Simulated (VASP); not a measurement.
GaP:

```
CELL_PARAMETERS angstrom
2.46550 -2.35945 0.00000
2.46550 2.35945 0.00000
-2.09531 0.00000 9.32038
ATOMIC_POSITIONS crystal
Ga 0.04430 0.04430 0.36638
Ga 0.95570 0.95570 0.63362
Ga 0.25040 0.25040 0.11899
Ga 0.74960 0.74960 0.88101
P 0.55490 0.55490 0.39350
P 0.44510 0.44510 0.60650
P 0.75100 0.75100 0.13470
P 0.24900 0.24900 0.86530
```

The cell comes from a database or a generator and needn't be the stable form of this composition.

```yaml
Program: VASP 6.6.1
Task: relaxation of cell and atoms
Functional: PBEsol
Potentials_or_basis: VASP PAW PBE potentials, release 64 (Ga_d, P)
Cutoff: 600 eV
k_mesh: 8 × 8 × 4
Occupations: gaussian, width 0.03 eV
Spin: no spin polarisation
```

At the start: pressure 25.1 GPa; volume 13.55 Å³/atom.

Where does the relaxation end?

Over 67 steps the energy falls by 236.7 meV/atom and the volume is 17.07 Å³/atom (+26.0 %); space group C2/m (No. 12, to 0.05 Å).

The path:
```csv
step,energy change (eV),largest force (eV/Å),pressure (GPa),volume (Å³)
1,0.0000,0.0949,25.08,108.44
3,-1.3906,0.5849,0.00,129.28
5,-1.4969,0.3599,0.48,130.87
7,-1.6215,0.2696,-1.08,134.92
9,-1.6627,0.2597,-0.42,135.10
11,-1.6650,0.4142,1.75,133.12
13,-1.7035,0.2432,0.48,134.52
15,-1.7027,0.5203,0.08,136.47
17,-1.7745,0.3035,-0.24,136.23
19,-1.8096,0.1827,0.05,135.96
21,-1.8288,0.1944,0.14,135.75
23,-1.8492,0.2145,-0.41,136.56
25,-1.8600,0.2213,0.14,135.89
27,-1.8679,0.1501,-0.04,135.91
29,-1.8740,0.0670,0.01,135.72
31,-1.8782,0.1527,0.15,135.64
33,-1.8851,0.1635,-0.15,136.87
35,-1.8853,0.1247,-0.13,136.73
37,-1.8866,0.1146,-0.13,136.88
39,-1.8890,0.0557,0.02,136.52
41,-1.8899,0.0484,0.01,136.48
43,-1.8901,0.0416,-0.02,136.50
45,-1.8908,0.0272,0.02,136.45
47,-1.8909,0.0366,0.01,136.44
49,-1.8918,0.0325,0.02,136.49
51,-1.8923,0.0363,-0.07,136.58
53,-1.8924,0.0414,-0.06,136.62
55,-1.8931,0.0270,-0.04,136.57
57,-1.8932,0.0262,-0.05,136.54
59,-1.8935,0.0189,0.09,136.41
61,-1.8935,0.0202,0.08,136.38
63,-1.8936,0.0237,0.03,136.50
65,-1.8937,0.0147,-0.01,136.54
67,-1.8937,0.0099,-0.04,136.58
```

Final structure:
```
CELL_PARAMETERS angstrom
2.51175 -2.51332 -0.04787
2.51175 2.51332 -0.04787
-2.28931 0.00000 10.86132
ATOMIC_POSITIONS crystal
Ga 0.92882 0.92882 0.35563
Ga 0.07118 0.07118 0.64437
Ga 0.29709 0.29709 0.10726
Ga 0.70291 0.70291 0.89274
P 0.45027 0.45027 0.39810
P 0.54973 0.54973 0.60190
P 0.80837 0.80837 0.13127
P 0.19163 0.19163 0.86873
```

Caveat: the volume moved by over 15 % at a fixed basis, so the end points are rough; the PAW data sets were made with another functional, which shifts forces and pressure a little.

Time and hardware: the PBEsol cell relaxation behind this (8 atoms in its input) took 42 min of wall time on 4 MPI ranks of AMD EPYC 9R45 (Zen 5). Launch command: `mpirun -np 4 vasp_std > vasp.out`. The host was shared with other jobs.
